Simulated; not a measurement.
**InCl3: one candidate structure**

Where does InCl3 go from the start given, anti-Li3N type (P6/mmm, No. 191)?

Computed with an electronic-structure code (DFT PBE, scalar-relativistic, plane waves, PAW, unless a step's input says otherwise).

**1. The starting structure**

It takes space group P6/mmm (No. 191, hexagonal). The conventional cell has a = 5.339 Å, b = 5.339 Å, c = 5.635 Å, α = 90.00°, β = 90.00°, γ = 120.00°. Around In (site symmetry 6/mmm) lie 8 Cl at 2.82 to 3.08 Å. Cl (site symmetry 6/mmm) has 2 In at 2.82 Å as nearest neighbours. Around Cl (site symmetry -6m2) lie 3 In at 3.08 Å and 3 Cl at 3.08 Å.

Structure file:

```
In Cl
1.0
     5.33888    0.00000    0.00000
    -2.66944    4.62361    0.00000
     0.00000    0.00000    5.63464
In Cl
1 3
Direct
  0.00000 0.00000 0.00000
  0.00000 0.00000 0.50000
  0.33333 0.66667 0.00000
  0.66667 0.33333 0.00000
```

**2. Quick check of gap, pressure and forces**

input.yaml reads:

```yaml
crystal:
  lattice:
    - [5.3388846832, 0.0, 0.0]
    - [-2.6694423416, 4.6236097636, 0.0]
    - [0.0, 0.0, 5.6346387613]
  atoms:
    - { symbol: In, position: [0.0, 0.0, 0.0] }
    - { symbol: Cl, position: [0.0, 0.0, 0.5] }
    - { symbol: Cl, position: [0.3333333333, 0.6666666667, 0.0] }
    - { symbol: Cl, position: [0.6666666667, 0.3333333333, 0.0] }
basis:
  ecutwfc: 420
kpoints:
  mp_grid: { grid: [6, 6, 4] }
hamiltonian:
  xc: pbe
scf:
  occupations: { method: gaussian, width: 0.1 }
  lower_state_search: "off"
output:
  forces: true
  stress: true
  eigenvalues: true
```

Command:

```bash
dft run input.yaml --threads 1 --pin off --max-ram 2560MiB --backend cpu --events-out ev --progress --plain --runs-dir out
```

The program printed, shortened:

```text
[...]
SCF converged after 6 iterations
Free energy (F): -8838.288293 eV
[...]
E sigma→0 (E₀):  -8838.282207 eV
Entropy (-TS):   -0.012173 eV (-3.043 meV/atom)
Fermi energy:    0.335863 eV
[...]
--- Forces (eV/Å), atoms counted from 1 ---
  atom   1  In     0.00000000     0.00000000     0.00000000
  atom   2  Cl     0.00000000     0.00000000     0.00000000
  atom   3  Cl     0.00000000    -0.00000000     0.00000000
  atom   4  Cl     0.00000000     0.00000000     0.00000000
[...]
--- Stress (GPa, compression-positive) ---
       -4.575361      -0.000000       0.000000
       -0.000000      -4.575361       0.000000
        0.000000       0.000000      -6.578224
  P = ⅓ Tr σ = -5.2430 GPa (-52.430 kbar)
--- Band table (eV; the first three rows and the last of 21) ---
  k-point 0: bands = ["-13.9661", "-13.6765", "-13.6765", "-13.6572", "-13.6572", "-13.4564", "-12.3888", "-12.3614", "-2.5464", "-2.1510", "-2.1510", "-1.5953", "-1.1479", "-1.1479", "-0.8509", "-0.1491", "-0.1491", "-0.0689", "6.4556", "6.4556", "7.0894"]
[...]
```

Run time: 1.7 s. Hardware: 1 thread of Intel Xeon 6975P-C (Granite Rapids), shared host; peak memory 0.43 GiB.

Read-out: pressure -5.2 GPa, largest force 0.00 eV/Å, gap on this mesh none (metal). Stress or forces are large, so a loose relaxation on a coarse mesh comes first.

**3. A loose first relaxation**

Changes to input.yaml since step 2:

```diff
@@ -23 +23,6 @@
   eigenvalues: true
+relax:
+  adjacent_minimum: "off"
+  f_tol: 0.04
+  max_steps: 70
+  cell: { stress_tol: 0.4 }
```

Command:

```bash
dft run input.yaml --threads 1 --pin off --max-ram 2560MiB --backend cpu --events-out ev --progress --plain --runs-dir out
```

The program printed:

```text
Warning: RAYON_NUM_THREADS=1 ignored (pool sized by the plan → 1); use --threads N
Engine: dft, x86_64-unknown-linux-gnu
Pseudopotentials: kind: paw
Pseudopotential: In, paw, valence charge 13, recommended cutoff 420 eV (normal), In.paw
Pseudopotential: Cl, paw, valence charge 7, recommended cutoff 420 eV (normal), Cl.paw
Functional definition: PBE
  parameter kappa = 0.804
  parameter beta = 0.06672455060314922
  exchange = pbe_x(kappa = kappa, mu = beta*pi^2/3)
  correlation = pbe_c(beta = beta)
Crystal: 4 atoms, lattice volume = 139.091 Å³
Basis set: ecut = 420 eV, 2677 PW (Γ), exchange–correlation on 72×72×80 points (8 copies of the dense FFT grid, shifted against one another)
Bands: 21, of which v1, the nominal top of the filled ones, is band 17 counted from 1 (16 counted from 0)
Symmetry: 24 space group operations
Space group: P6/mmm (ITA 191), of the structure as read, at distance tolerance 5.2e-5 Å
k-points: 21 of 144
Non-local potential: In, projectors of the file, l = 0: 2, l = 1: 2, l = 2: 2, l = 3: 2
Non-local potential: Cl, projectors of the file, l = 0: 2, l = 1: 2, l = 2: 2
PAW form: soft (Blöchl's): semilocal exchange-correlation on the pseudo side does not see the compensation charge
PAW one-centre angular grid: In, 590 points (default); XC on 64 Gauss nodes
PAW one-centre angular grid: Cl, 110 points (default); XC on 64 Gauss nodes
Initial density: superposition of atomic densities (neutral atoms: chi_scale 0, normalization atom), corrected by the library's trained network
Initial wavefunctions: pseudopotential atomic-orbital guess
Functional: x = pbe(κ = 0.804, μ = 0.2195149727645171), c = pbe(β = 0.06672455060314922)
SCF iter   1: F=—  HF=-8838.310518 eV  |F-HF|=—  |Δ(HF+E_count)|=         —  Δρ=4.17e-3  dr2=7.21e-2  ethr=1.77e-3  ⟨swp⟩=6.3  Hψ=2204  notcnv=0
preconditioner: auto → LDOS  [metal: Δε(μ)=0.041 eV  Ē_g=11.871 eV  σ=0.100 eV  W_gap=0.23  n_scr=20 (ndim 8)  ℏωp=18.4 eV  f_vac=0.212  D(μ)=2.14/eV (n_scr^D=8)  β→1.0]
SCF iter   2: F=—  HF=-8838.290077 eV  |F-HF|=—  |Δ(HF+E_count)|=   2.04e-2  Δρ=1.56e-3  dr2=6.98e-3  ethr=2.12e-4  ⟨swp⟩=3.0  Hψ=934  notcnv=0
SCF iter   3: F=—  HF=-8838.288440 eV  |F-HF|=—  |Δ(HF+E_count)|=   1.64e-3  Δρ=4.46e-4  dr2=3.87e-4  ethr=2.05e-5  ⟨swp⟩=2.0  Hψ=770  notcnv=0
SCF iter   4: F=—  HF=-8838.288318 eV  |F-HF|=—  |Δ(HF+E_count)|=   1.22e-4  Δρ=1.16e-4  dr2=2.98e-5  ethr=1.14e-6  ⟨swp⟩=2.0  Hψ=783  notcnv=0
SCF iter   5: F=—  HF=-8838.288293 eV  |F-HF|=—  |Δ(HF+E_count)|=   2.52e-5  Δρ=2.42e-5  dr2=5.36e-7  ethr=8.76e-8  ⟨swp⟩=2.0  Hψ=509  notcnv=0
SCF iter   6: F=-8838.288293 eV  HF=-8838.288293 eV  |F-HF|=1.36e-8  |Δ(HF+E_count)|=   5.09e-7  Δρ=8.52e-6  dr2=9.31e-8  ethr=2.94e-10  ⟨swp⟩=6.2  Hψ=2073  notcnv=0
SCF 1 converged in 6 iterations: F = -8838.288293 eV  dr2 = 9.31e-8
relax step   1: F+E_penalty+E_count = -8838.28829345 eV  Δ(F+E_penalty+E_count) = +0.000e0 eV  max|allowed force component| = 1.480e-16 eV/Å  Δτ_max = 0.0000 Å  P = -5.243 GPa  Ω = 139.091 Å³  (6 SCF iters, dr2 threshold 1.00e-7 eV, accepted)
Crystal: 4 atoms, lattice volume = 123.176 Å³
Basis set: ecut = 420 eV, 2435 PW (Γ), exchange–correlation on 72×72×80 points (8 copies of the dense FFT grid, shifted against one another)
Initial density: handed on by an earlier stage of this run
Initial wavefunctions: those handed on with the density
iter 1 solved again at ethr=7.29e-5 eV; its pass at ethr=3.10e-3 eV (dr2=2.48e-2 eV) is discarded
SCF iter   1: F=—  HF=-8838.771419 eV  |F-HF|=—  |Δ(HF+E_count)|=         —  Δρ=3.89e-3  dr2=2.24e-2  ethr=7.29e-5  ⟨swp⟩=1.4  Hψ=2629  notcnv=0
preconditioner: auto → LDOS  [metal: Δε(μ)=0.064 eV  Ē_g=12.469 eV  σ=0.100 eV  W_gap=0.35  n_scr=20 (ndim 8)  ℏωp=19.5 eV  f_vac=0.169  D(μ)=1.80/eV (n_scr^D=8)  β→1.0]
SCF iter   2: F=—  HF=-8838.767632 eV  |F-HF|=—  |Δ(HF+E_count)|=   3.79e-3  Δρ=2.78e-3  dr2=9.25e-3  ethr=6.60e-5  ⟨swp⟩=2.9  Hψ=917  notcnv=0
SCF iter   3: F=—  HF=-8838.763432 eV  |F-HF|=—  |Δ(HF+E_count)|=   4.20e-3  Δρ=4.04e-4  dr2=1.87e-4  ethr=2.72e-5  ⟨swp⟩=2.0  Hψ=684  notcnv=0
SCF iter   4: F=—  HF=-8838.763376 eV  |F-HF|=—  |Δ(HF+E_count)|=   5.58e-5  Δρ=5.66e-5  dr2=3.62e-6  ethr=5.49e-7  ⟨swp⟩=2.0  Hψ=785  notcnv=0
SCF iter   5: F=—  HF=-8838.763377 eV  |F-HF|=—  |Δ(HF+E_count)|=   1.62e-6  Δρ=1.93e-5  dr2=6.15e-7  ethr=1.18e-9  ⟨swp⟩=7.2  Hψ=2278  notcnv=0
SCF iter   6: F=-8838.763377 eV  HF=-8838.763377 eV  |F-HF|=2.22e-8  |Δ(HF+E_count)|=   1.65e-8  Δρ=3.75e-6  dr2=9.33e-9  ethr=1.18e-9  ⟨swp⟩=4.7  Hψ=1595  notcnv=0
SCF 2 converged in 6 iterations: F = -8838.763377 eV  dr2 = 9.33e-9
relax step   2: F+E_penalty+E_count = -8838.76337742 eV  Δ(F+E_penalty+E_count) = -4.751e-1 eV  max|allowed force component| = 5.181e-16 eV/Å  Δτ_max = 0.0000 Å  P = -3.694 GPa  Ω = 123.176 Å³  energy of the carried Pulay correction = +1.144e-3 eV  (6 SCF iters, dr2 threshold 4.00e-7 eV, accepted)
Crystal: 4 atoms, lattice volume = 110.371 Å³
Basis set: ecut = 420 eV, 2159 PW (Γ), exchange–correlation on 72×72×80 points (8 copies of the dense FFT grid, shifted against one another)
iter 1 solved again at ethr=8.37e-5 eV; its pass at ethr=3.10e-3 eV (dr2=2.85e-2 eV) is discarded
SCF iter   1: F=—  HF=-8838.976900 eV  |F-HF|=—  |Δ(HF+E_count)|=         —  Δρ=4.20e-3  dr2=2.59e-2  ethr=8.37e-5  ⟨swp⟩=2.4  Hψ=2889  notcnv=0
preconditioner: auto → LDOS  [metal: Δε(μ)=0.045 eV  Ē_g=13.024 eV  σ=0.100 eV  W_gap=0.25  n_scr=20 (ndim 8)  ℏωp=20.6 eV  f_vac=0.144  D(μ)=1.22/eV (n_scr^D=2)  β→1.0]
SCF iter   2: F=—  HF=-8838.971069 eV  |F-HF|=—  |Δ(HF+E_count)|=   5.83e-3  Δρ=2.87e-3  dr2=7.98e-3  ethr=7.62e-5  ⟨swp⟩=2.3  Hψ=892  notcnv=0
SCF iter   3: F=—  HF=-8838.967362 eV  |F-HF|=—  |Δ(HF+E_count)|=   3.71e-3  Δρ=4.85e-4  dr2=2.35e-4  ethr=2.35e-5  ⟨swp⟩=2.1  Hψ=767  notcnv=0
SCF iter   4: F=—  HF=-8838.967267 eV  |F-HF|=—  |Δ(HF+E_count)|=   9.49e-5  Δρ=5.77e-5  dr2=2.87e-6  ethr=6.93e-7  ⟨swp⟩=2.0  Hψ=776  notcnv=0
SCF iter   5: F=-8838.967270 eV  HF=-8838.967270 eV  |F-HF|=8.48e-8  |Δ(HF+E_count)|=   2.47e-6  Δρ=1.13e-5  dr2=1.24e-7  ethr=1.18e-9  ⟨swp⟩=7.5  Hψ=2313  notcnv=0
SCF 3 converged in 5 iterations: F = -8838.967270 eV  dr2 = 1.24e-7
relax step   3: F+E_penalty+E_count = -8838.96726978 eV  Δ(F+E_penalty+E_count) = -2.039e-1 eV  max|allowed force component| = 2.128e-16 eV/Å  Δτ_max = 0.0000 Å  P = -0.654 GPa  Ω = 110.371 Å³  energy of the carried Pulay correction = +2.177e-3 eV  (5 SCF iters, dr2 threshold 4.00e-7 eV, accepted)
Crystal: 4 atoms, lattice volume = 108.374 Å³
Basis set: ecut = 420 eV, 2111 PW (Γ), exchange–correlation on 72×72×80 points (8 copies of the dense FFT grid, shifted against one another)
iter 1 solved again at ethr=2.57e-6 eV; its pass at ethr=3.10e-3 eV (dr2=8.74e-4 eV) is discarded
SCF iter   1: F=—  HF=-8838.971726 eV  |F-HF|=—  |Δ(HF+E_count)|=         —  Δρ=7.74e-4  dr2=8.22e-4  ethr=2.57e-6  ⟨swp⟩=1.7  Hψ=2546  notcnv=0
preconditioner: auto → LDOS  [metal: Δε(μ)=0.064 eV  Ē_g=13.083 eV  σ=0.100 eV  W_gap=0.35  n_scr=20 (ndim 8)  ℏωp=20.8 eV  f_vac=0.146  D(μ)=1.13/eV (n_scr^D=2)  β→1.0]
SCF iter   2: F=—  HF=-8838.971559 eV  |F-HF|=—  |Δ(HF+E_count)|=   1.67e-4  Δρ=5.28e-4  dr2=2.70e-4  ethr=2.42e-6  ⟨swp⟩=2.0  Hψ=801  notcnv=0
SCF iter   3: F=—  HF=-8838.971417 eV  |F-HF|=—  |Δ(HF+E_count)|=   1.42e-4  Δρ=8.52e-5  dr2=6.75e-6  ethr=7.94e-7  ⟨swp⟩=2.2  Hψ=723  notcnv=0
SCF iter   4: F=-8838.971415 eV  HF=-8838.971415 eV  |F-HF|=4.86e-8  |Δ(HF+E_count)|=   2.35e-6  Δρ=1.06e-5  dr2=1.12e-7  ethr=1.18e-9  ⟨swp⟩=4.5  Hψ=2393  notcnv=0
SCF 4 converged in 4 iterations: F = -8838.971415 eV  dr2 = 1.12e-7
relax step   4: F+E_penalty+E_count = -8838.97141505 eV  Δ(F+E_penalty+E_count) = -4.145e-3 eV  max|allowed force component| = 3.701e-16 eV/Å  Δτ_max = 0.0000 Å  P = +0.054 GPa  Ω = 108.374 Å³  energy of the carried Pulay correction = +2.346e-3 eV  (4 SCF iters, dr2 threshold 4.00e-7 eV, accepted)
Basis set: ecut = 420 eV, 2111 PW (Γ), exchange–correlation on 72×72×72 points (8 copies of the dense FFT grid, shifted against one another)
Initial wavefunctions: pseudopotential atomic-orbital guess (no wavefunctions were taken with the density)
iter 1 solved again at ethr=2.78e-7 eV; its pass at ethr=3.10e-3 eV (dr2=9.44e-5 eV) is discarded
SCF iter   1: F=—  HF=-8838.969407 eV  |F-HF|=—  |Δ(HF+E_count)|=         —  Δρ=1.89e-4  dr2=6.37e-6  ethr=2.78e-7  ⟨swp⟩=3.1  Hψ=3367  notcnv=0
preconditioner: auto → LDOS  [metal: Δε(μ)=0.063 eV  Ē_g=13.076 eV  σ=0.100 eV  W_gap=0.34  n_scr=20 (ndim 8)  ℏωp=20.8 eV  f_vac=0.148  D(μ)=1.13/eV (n_scr^D=2)  β→1.0]
SCF iter   2: F=—  HF=-8838.969423 eV  |F-HF|=—  |Δ(HF+E_count)|=   1.60e-5  Δρ=6.41e-5  dr2=3.51e-6  ethr=1.87e-8  ⟨swp⟩=2.1  Hψ=771  notcnv=0
SCF iter   3: F=—  HF=-8838.969417 eV  |F-HF|=—  |Δ(HF+E_count)|=   6.05e-6  Δρ=1.75e-5  dr2=2.57e-7  ethr=1.03e-8  ⟨swp⟩=2.0  Hψ=670  notcnv=0
SCF iter   4: F=—  HF=-8838.969417 eV  |F-HF|=—  |Δ(HF+E_count)|=   8.99e-8  Δρ=3.13e-6  dr2=7.26e-9  ethr=7.55e-10  ⟨swp⟩=2.0  Hψ=731  notcnv=0
SCF iter   5: F=-8838.969417 eV  HF=-8838.969417 eV  |F-HF|=6.18e-11  |Δ(HF+E_count)|=   2.20e-9  Δρ=3.55e-7  dr2=5.01e-11  ethr=7.53e-12  ⟨swp⟩=4.9  Hψ=1849  notcnv=0
SCF 5 converged in 5 iterations: F = -8838.969417 eV  dr2 = 5.01e-11
relax step   5: F+E_penalty+E_count = -8838.96941721 eV  Δ(F+E_penalty+E_count) = +1.998e-3 eV  max|allowed force component| = 2.961e-16 eV/Å  Δτ_max = 0.0000 Å  P = +0.049 GPa  Ω = 108.374 Å³  stress off target by 8.00e-2 GPa  SCF on the basis re-selected at this cell (its energy is not comparable with the rows above)  (5 SCF iters)
basis re-selected at this cell: Δ(F+E_penalty+E_count) = +1.998e-3 eV, ΔP = -0.005 GPa vs the last step (what re-selecting the basis moved, of the pressure what is left beyond the Pulay correction that the steps carried, after the strain that the cell walked since its last selection, with what the two solves' SCF thresholds leave and, on support functions, any second-order correction that the steps lacked; it is no measure of the basis error at this ecutwfc). The dense FFT grid was sized anew with the basis: this SCF ran on 36×36×36 points, the steps before it on 36×36×40, so part of this shift can come from that change (see relax.cell in the input reference). This SCF's stress stands 8.00e-2 GPa from its target on what of the cell is left free (relax.cell.stress_tol is 4.00e-1 GPa) and its largest allowed force component is 2.96e-16 eV/Å (relax.f_tol is 4.00e-2 eV/Å): within both
SCF converged after 5 iterations
Free energy (F): -8838.969417 eV
Harris-Foulkes:  -8838.969417 eV  (|F-HF|=6.18e-11)
Internal energy: -8838.963751 eV  (E = F + TS)
E sigma→0 (E₀):  -8838.966584 eV
Entropy (-TS):   -0.005667 eV (-1.417 meV/atom)
Fermi energy:    3.080415 eV
--- Per-component energies (eV) ---
  E_band       = -169.114730
  E_kinetic    = 724.202771
  E_local      = -2376.618484  (includes V_loc(G=0)·N_el)
  E_nonlocal   = 455.354332
  E_hartree    = 894.378366
  E_xc         = -533.333892
  E_vxc        = -461.223951  (∫ρ·V_xc dr)
  E_paw        = -6136.426726  (= ΣΔE_a)
  E_vpaw       = -299.586227  (= ΣTr[D̂ρ^β])
  E_aug_tail   = 0.000301  (compensation charges beyond the density's cutoff)
  E_ewald      = -1866.520418
  E_smearing   = -0.005667  (= −TS)
  E_closure    = -0.000000  (closes the sum)
  Σ components = -8838.969417   (vs F -8838.969417, Δ=0.00e0)
--- Forces (eV/Å), atoms counted from 1 ---
  atom   1  In    -0.00000000     0.00000000     0.00000000
  atom   2  Cl     0.00000000    -0.00000000     0.00000000
  atom   3  Cl     0.00000000    -0.00000000     0.00000000
  atom   4  Cl    -0.00000000     0.00000000    -0.00000000
  max |Σ_I F_I| component: 5.39e-30 eV/Å
--- Stress (GPa, compression-positive) ---
        0.079986       0.000000       0.000000
        0.000000       0.079986       0.000000
        0.000000       0.000000      -0.011788
  P = ⅓ Tr σ = 0.0494 GPa (0.494 kbar)
--- Band table (eV; the first three rows and the last of 21) ---
  k-point 0: bands = ["-12.3431", "-11.9761", "-11.2623", "-11.2623", "-11.2485", "-11.2485", "-10.0422", "-9.9498", "-1.5832", "-0.3954", "-0.3954", "0.3904", "0.3904", "1.1080", "1.4848", "1.9188", "1.9188", "2.2898", "9.1501", "10.0084", "10.0084"]
  k-point 1: bands = ["-12.1408", "-11.9039", "-11.2622", "-11.2622", "-11.2516", "-11.2516", "-10.4367", "-9.9479", "-1.9048", "-0.3873", "-0.3873", "0.6056", "0.6056", "0.6438", "1.6905", "1.6905", "2.2486", "3.1424", "9.4991", "9.4991", "9.8527"]
  k-point 2: bands = ["-12.0442", "-11.3567", "-11.2621", "-11.2621", "-11.2548", "-11.2548", "-11.1969", "-9.9459", "-2.1257", "-0.3791", "-0.3791", "0.4751", "1.0947", "1.0947", "1.1872", "1.1872", "2.2081", "4.9789", "8.9915", "9.1595", "9.1595"]
  k-point 20: bands = ["-11.4908", "-11.4908", "-11.4646", "-11.3379", "-11.2580", "-11.2580", "-10.6441", "-10.6441", "-3.7621", "0.2168", "0.4666", "0.4666", "0.5521", "0.5521", "1.8992", "1.8992", "3.0592", "5.6870", "7.8295", "9.1995", "9.1995"]
--- Relaxed structure (4 steps of the walk, 4 accepted, 1 SCFs on fresh bases) ---
  F+E_penalty+E_count = -8838.96941721 eV   max|allowed force component| = 2.961e-16 eV/Å   (the final SCF, on the basis selected at the relaxed cell)
  cell:  # Å, volume = 108.3744 Å³
    - [4.978557260893215, -2.0837601491986137e-33, 0.0]
    - [-2.4892786304466075, 4.311557062128996, 0.0]
    - [0.0, 0.0, 5.048812495751341]
  atoms:
    - { symbol: In, position: [-1.55393470277123e-34, -1.5446784170062966e-34, 0.0] }
    - { symbol: Cl, position: [2.348569516484456e-34, 2.412475280492981e-34, 0.5000000000000001] }
    - { symbol: Cl, position: [0.3333333333333333, 0.6666666666666667, 0.0] }
    - { symbol: Cl, position: [0.6666666666666667, 0.3333333333333333, 0.0] }
```

Run time: 9.4 s. Hardware: 1 thread of Intel Xeon 6975P-C (Granite Rapids), shared host; peak memory 0.45 GiB.

Relaxation path:

```
step  E - E(step 1) (eV/cell)  largest force component (eV/Å)  pressure (GPa)  volume (Å³)
   1                   0.0000                          0.0000           -5.24       139.09
   2                  -0.4751                          0.0000           -3.69       123.18
   3                  -0.6790                          0.0000           -0.65       110.37
   4                  -0.6831                          0.0000            0.05       108.37
   5                  -0.6811                          0.0000            0.05       108.37
```

Step 1 is the start. Step 5 repeats the geometry before it on a plane-wave basis chosen anew for that cell, so its energy need not be comparable with the rows above.

|  | before | after | change |
| --- | --- | --- | --- |
| a (Å) | 5.339 | 4.979 | -6.7 % |
| b (Å) | 5.339 | 4.979 | -6.7 % |
| c (Å) | 5.635 | 5.049 | -10.4 % |
| volume (Å³/atom) | 34.77 | 27.09 | -22.1 % |
| shortest distance (Å) | 2.817 | 2.524 | -10.4 % |
| space group (0.01 Å) | P6/mmm | P6/mmm | same |

Forces and stress were held to the start's 24 operations: a distortion of lower symmetry was not tested.

**4. The relaxation**

input.yaml reads:

```yaml
crystal:
  lattice:
    - [4.9785572609, 0.0, 0.0]
    - [-2.4892786304, 4.3115570621, 0.0]
    - [0.0, 0.0, 5.0488124958]
  atoms:
    - { symbol: In, position: [0.0, 0.0, 0.0] }
    - { symbol: Cl, position: [0.0, 0.0, 0.5] }
    - { symbol: Cl, position: [0.3333333333, 0.6666666667, 0.0] }
    - { symbol: Cl, position: [0.6666666667, 0.3333333333, 0.0] }
basis:
  ecutwfc: 420
kpoints:
  mp_grid: { grid: [12, 12, 10] }
hamiltonian:
  xc: pbe
scf:
  occupations: { method: gaussian, width: 0.1 }
output:
  forces: true
  stress: true
  eigenvalues: true
relax:
  adjacent_minimum: "off"
  f_tol: 0.01
  max_steps: 80
  cell: { stress_tol: 0.05 }
```

Command:

```bash
dft run input.yaml --threads 1 --pin off --max-ram 2560MiB --backend cpu --events-out ev --progress --plain --runs-dir out
```

The program printed, shortened:

```text
Warning: RAYON_NUM_THREADS=1 ignored (pool sized by the plan → 1); use --threads N
[...]
[... 4 set-up lines as earlier in the session ...]
[...]
Crystal: 4 atoms, lattice volume = 108.374 Å³
Basis set: ecut = 420 eV, 2111 PW (Γ), exchange–correlation on 72×72×72 points (8 copies of the dense FFT grid, shifted against one another)
Bands: 21, of which v1, the nominal top of the filled ones, is band 17 counted from 1 (16 counted from 0)
[... 1 set-up line as earlier in the session ...]
Space group: P6/mmm (ITA 191), of the structure as read, at distance tolerance 4.8e-5 Å
k-points: 114 of 1440
[...]
SCF iter   1: F=—  HF=-8838.984145 eV  |F-HF|=—  |Δ(HF+E_count)|=         —  Δρ=3.22e-3  dr2=2.53e-2  ethr=1.77e-3  ⟨swp⟩=5.9  Hψ=11916  notcnv=0
[...]
--- Stress (GPa, compression-positive) ---
       -0.020767       0.000000       0.000000
        0.000000      -0.020767       0.000000
        0.000000       0.000000      -0.014131
  P = ⅓ Tr σ = -0.0186 GPa (-0.186 kbar)
--- Band table (eV; the first three rows and the last of 114) ---
[... band rows left out ...]
[...]
--- Relaxed structure (2 steps of the walk, 2 accepted, 1 SCFs on fresh bases) ---
  F+E_penalty+E_count = -8838.97784538 eV   max|allowed force component| = 2.961e-16 eV/Å   (the final SCF, on the basis selected at the relaxed cell)
  cell:  # Å, volume = 108.7361 Å³
    - [4.9858443503360705, -2.890978128628666e-11, 0.0]
    - [-2.4929221751429984, 4.317867866720611, 0.0]
    - [0.0, 0.0, 5.050864362011041]
  atoms:
    - { symbol: In, position: [1.7881927116393078e-35, 7.444835344620054e-35, 0.0] }
    - { symbol: Cl, position: [-3.768708040370403e-35, 1.4889670688963816e-35, 0.49999999999999994] }
    - { symbol: Cl, position: [0.33333333333333326, 0.6666666666666667, 0.0] }
    - { symbol: Cl, position: [0.6666666666666667, 0.33333333333333337, 0.0] }
```

It took 20 s on 1 thread of Intel Xeon 6975P-C (Granite Rapids), shared host; peak memory 0.57 GiB.

Step by step:

```
step  E - E(step 1) (eV/cell)  largest force component (eV/Å)  pressure (GPa)  volume (Å³)
   1                   0.0000                          0.0000            0.12       108.37
   2                  -0.0001                          0.0000           -0.02       108.74
   3                  -0.0001                          0.0000           -0.02       108.74
```

Step 1 is the start. Step 3 repeats the geometry before it on a plane-wave basis chosen anew for that cell, so its energy need not be comparable with the rows above.

|  | before | after | change |
| --- | --- | --- | --- |
| a (Å) | 4.979 | 4.986 | +0.1 % |
| b (Å) | 4.979 | 4.986 | +0.1 % |
| c (Å) | 5.049 | 5.051 | 0.0 % |
| volume (Å³/atom) | 27.09 | 27.18 | +0.3 % |
| shortest distance (Å) | 2.524 | 2.525 | 0.0 % |
| space group (0.01 Å) | P6/mmm | P6/mmm | same |

The run keeps the 24 symmetry operations of the start, so it could not have lowered the symmetry.

**5. Results**

Formation energies count from the elements, computed with the same settings in runs not shown here.

| quantity | value |
| --- | --- |
| cell | a = 4.986 Å, b = 4.986 Å, c = 5.051 Å, α = 90.00°, β = 90.00°, γ = 120.00° |
| space group | P6/mmm (No. 191) |
| volume | 27.18 Å³/atom |
| gap on the mesh | none (metal) |
| formation energy from the elements | -0.699 eV/atom |

The space group stayed P6/mmm, and from the first guess the volume went from 34.77 to 27.18 Å³/atom. With -0.70 eV/atom it lies under the elements, which doesn't yet make it stable against other compounds of them. The final runs have no spin polarisation, so no magnetic state was tried and one may lie lower.
